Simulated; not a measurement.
## Calculated with an electronic-structure code: KCoF3, settings compared

The input file (plane waves):

```yaml
crystal:
  lattice:
    - [4.14930304, 0.0, 0.0]
    - [0.0, 4.14930304, 0.0]
    - [0.0, 0.0, 4.14930304]
  atoms:
    - { symbol: Co, position: [0.0, 0.0, 0.0], spin: 2.7 }
    - { symbol: F, position: [0.5, 0.0, 0.0] }
    - { symbol: F, position: [0.0, 0.5, 0.0] }
    - { symbol: F, position: [0.0, 0.0, 0.5] }
    - { symbol: K, position: [0.5, 0.5, 0.5] }
kpoints:
  mp_grid: { grid: [4, 4, 4], shift: [0, 0, 0] }
magnetization:
  spin_polarized: true
scf:
  occupations: { method: fermi_dirac }
hamiltonian:
  pseudopotentials: { kind: paw }
  xc: pbe
  hubbard:
    projectors: all-electron-ortho-atomic
    sites: [{ species: Co, l: d, u_eff: 5.34 }]
basis:
  ecutwfc: 420
output:
  forces: true
  stress: true
  eigenvalues: true
```

The command:

```bash
dft run input.yaml --threads 1 --pin off --max-ram 2560MiB --backend cpu --events-out ev --progress --plain --runs-dir out
```

Origin of the cell: a known structure type with other elements, at an estimated volume, so it need not be a known compound.

The smearing width isn't typed, so it takes its default of 0.1 eV.

Output of this run (shortened):

```
Co: projections on atomic orbitals take those of the free atom [Ne] 3s2 3p6 3d7 4s2, of charge +0.00 (hamiltonian.pseudopotentials.projection_atoms); the dataset's partial waves leave at most […]
F: projections on atomic orbitals take those of the free atom [He] 2s2 2p5, of charge +0.00 (hamiltonian.pseudopotentials.projection_atoms); the dataset's partial waves leave at most 1.6e-8 o […]
K: projections on atomic orbitals take those of the free atom [Ne] 3s2 3p6 4s1, of charge +0.00 (hamiltonian.pseudopotentials.projection_atoms); the dataset's partial waves leave at most 2.3e […]
Pseudopotentials: kind: paw
Pseudopotential: Co, paw, valence charge 17, recommended cutoff 420 eV (normal), Co.paw
Pseudopotential: F, paw, valence charge 7, recommended cutoff 420 eV (normal), F.paw
Pseudopotential: K, paw, valence charge 9, recommended cutoff 420 eV (normal), K.paw
Functional definition: PBE
  exchange = pbe_x(kappa = kappa, mu = beta*pi^2/3)
  correlation = pbe_c(beta = beta)
Crystal: 5 atoms, lattice volume = 71.437 Å³
Basis set: ecut = 420 eV, 1365 PW (Γ), exchange–correlation on 60×60×60 points (8 copies of the dense FFT grid, shifted against one another)
[… 12 lines left out …]
Initial density: superposition of atomic densities (chi_scale 0.1, normalization cell, long waves kept (reshape's long-wave potential 0.00 eV rms))
Starting moments: Σ|m| = 2.7 μB on 1 of 5 sites
Functional: x = pbe(κ = 0.804, μ = 0.219515), c = pbe(β = 0.066725)
SCF iter   1: F=—  HF=-9110.088784 eV  Δρ=3.99e-1  dr2=1.72e2  dr2_m=1.21e1  M=0.590 μB ∫|m|=0.603 μB
SCF iter   2: F=—  HF=-9089.105770 eV  Δρ=1.14e-1  dr2=4.41e0  dr2_m=2.25e0  M=3.000 μB ∫|m|=3.003 μB  defer=20
SCF iter   3: F=—  HF=-9088.166497 eV  Δρ=3.62e-2  dr2=1.54e0  dr2_m=1.09e-2  M=3.000 μB ∫|m|=3.008 μB  defer=17
SCF iter   4: F=—  HF=-9088.901998 eV  Δρ=1.69e-2  dr2=6.31e-1  dr2_m=3.88e-3  M=2.998 μB ∫|m|=3.004 μB  defer=20
SCF iter   5: F=—  HF=-9089.057742 eV  Δρ=7.90e-3  dr2=1.84e-1  dr2_m=8.59e-3  M=3.000 μB ∫|m|=3.013 μB  defer=22
[… 4 lines left out …]
SCF iter  10: F=—  HF=-9089.454004 eV  Δρ=2.22e-4  dr2=9.32e-5  dr2_m=1.38e-6  M=3.000 μB ∫|m|=3.015 μB  defer=28
SCF iter  11: F=—  HF=-9089.454091 eV  Δρ=1.43e-4  dr2=3.16e-5  dr2_m=1.21e-6  M=3.000 μB ∫|m|=3.015 μB  defer=29
SCF iter  12: F=—  HF=-9089.454094 eV  Δρ=2.54e-5  dr2=2.70e-6  dr2_m=1.64e-8  M=3.000 μB ∫|m|=3.015 μB  defer=29
SCF iter  13: F=—  HF=-9089.454099 eV  Δρ=1.08e-5  dr2=2.64e-7  dr2_m=2.84e-9  M=3.000 μB ∫|m|=3.015 μB  defer=29
SCF iter  14: F=-9089.454099 eV  HF=-9089.454099 eV  Δρ=1.87e-6  dr2=5.75e-9  dr2_m=7.69e-11  M=3.000 μB ∫|m|=3.015 μB
an SCF along what the orbitals of the run's state read of its open shells (or to have them read: on a GPU, or by another smearing), with 44 of the crystal's symmetry operations given up (24 k […]
SCF converged after 3 iterations
Magnetization: 3.0000 μB (25.0000 up, 22.0000 down)
Absolute magnetization: 3.0163 μB (∫|ρ↑−ρ↓|, with the PAW one-centre terms)
Spin contamination: 0.0026 ħ² per cell (⟨S²⟩ above its minimum at these occupations)
Per-site moments (μB) at R_I (Å): [(2.664046, 0.855794), (0.043898, 0.855794), (0.043898, 0.855794), (0.043898, 0.855794), (-0.000252, 1.210275)]
Free energy (F): -9091.003056 eV
Harris-Foulkes:  -9091.003056 eV  (|F-HF|=6.91e-11)
Internal energy: -9091.003056 eV  (E = F + TS)
E sigma→0 (E₀):  -9091.003056 eV
Fermi energy:    6.416348 eV
--- Per-component energies (eV) ---
  E_band       = -645.111239
  E_kinetic    = 1312.023244
  E_local      = -6557.464982  (includes V_loc(G=0)·N_el)
  E_nonlocal   = 700.628794
  E_hartree    = 2653.657550
  E_xc         = -528.983669
  E_vxc        = -670.557468  (∫ρ·V_xc dr)
  E_hubbard    = 0.468617  (on-site DFT+U / exact-exchange correction)
  E_vhub       = -18.193165  (the Hubbard potential's part of the band-sum identity)
  E_paw        = -2902.118697  (= ΣΔE_a)
  E_vpaw       = -718.868996  (= ΣTr[D̂ρ^β])
  E_aug_tail   = 0.006420  (compensation charges beyond the density's cutoff)
  E_ewald      = -3769.220333
  E_smearing   = -0.000000  (= −TS)
  Σ components = -9091.003056   (vs F -9091.003056, Δ=0.00e0)
[… 2 lines left out …]
  atom   2  F      0.000000     0.000000     0.000000
  atom   3  F      0.000000    -0.000000     0.000000
  atom   4  F      0.000000     0.000000     0.000000
  atom   5  K      0.000000    -0.000000     0.000000
  max |Σ_I F_I| component: 0.0 eV/Å
--- Stress (GPa, compression-positive) ---
        0.293408      -0.041479       0.041479
       -0.041479       0.293408       0.041479
        0.041479       0.041479       0.293408
  P = ⅓ Tr σ = 0.2934 GPa (2.934 kbar)
Occupation matrices written to <dir>
```

The same input was run again with these changes:

1. `kpoints.mp_grid.grid` [4, 4, 4] → [5, 5, 5]
2. `hamiltonian.pseudopotentials` { kind: paw } → { kind: paw, source: jth }; `scf.lower_state_search` default → standard
3. `scf.mixing.preconditioner` default → kerker
4. `basis.ecutwfc` 420 → "36.7 Ry"; `scf.mixing.algorithm` default → msr1; `scf.mixing.beta` default → 0.5; `scf.mixing.ndim` default → 2

```tsv
run	end	SCF iterations	P (GPa)	max force component (eV/Å)	gap on mesh (eV)	moment (μB)	ΔE(σ→0) (meV/atom)
base	converged	28	0.29	0.000	4.28	3.00	0
1	converged	28	0.29	0.000	4.50	3.00	-0.01
2	converged	30	0.08	0.000	4.27	3.00	–
3	converged	28	0.29	0.000	4.28	3.00	0.00
4	converged	41	0.30	0.000	4.28	3.00	-3.63
```

Energies are compared only where functional, datasets, charge and starting cell are the same.

Caveats of the base run: one start, so the magnetic state may not be the lowest.

Run 2: the cutoff lies below the datasets' advice.

The base run took 35 s on 1 thread of Intel(R) Xeon(R) Platinum 8375C CPU @ 2.90GHz (Ice Lake) (shared host), peak memory 0.62 GiB, from the program's own first density.
